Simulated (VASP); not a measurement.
A run of VASP 6.6.1 is set up as follows.

INCAR

```
SYSTEM = H2Se
PREC = Accurate ; ENCUT = 400
EDIFF = 1E-6 ; ISMEAR = 0
SIGMA = 0.01 ; LREAL = .False.
LASPH = .True. ; NELM = 60
ALGO = Fast ; ISIF = 2
LWAVE = .False. ; LCHARG = .False.
GGA = RP ; ISYM = 0
```

The input KPOINTS:

```
regular mesh
0
Gamma
  1 1 1
  0 0 0
```

The input POSCAR:

```
H2Se                                    
1.0
   12.4610690859      0.0000000000      0.0000000000
    0.0000000000     12.9610690859      0.0000000000
    0.0000000000      0.0000000000     13.4610690859
  Se              H             
     1     2
Selective dynamics
Direct
     0.5259833377999996    0.5086471596999971    0.4566967937999991   F   F   F
     0.5103882297065828    0.4238433876027820    0.5290054432957866   T   T   T
     0.4606292650808146    0.5785255011076406    0.5192798605419129   T   T   T
```

Potentials or basis: VASP PAW PBE potentials, release 64 (Se, H).

Command:

```bash
$ cat potpaw_PBE.64/Se/POTCAR potpaw_PBE.64/H/POTCAR > POTCAR
$ mpirun -np 1 vasp_gam > vasp.out
```

(1) Estimate the largest force.

(2) Estimate the gap between the frontier levels.

## Answers

(1) 0.065 eV/Å.

(2) 4.72 eV.

Caveat: the PAW data sets were made with another functional, which shifts forces and pressure a little.

Run time: the RPBE single point behind this (3 atoms in its input) took 2.1 min of wall time on one MPI rank of Intel Xeon Platinum 8488C (Sapphire Rapids). The host was shared, so the time is rough.
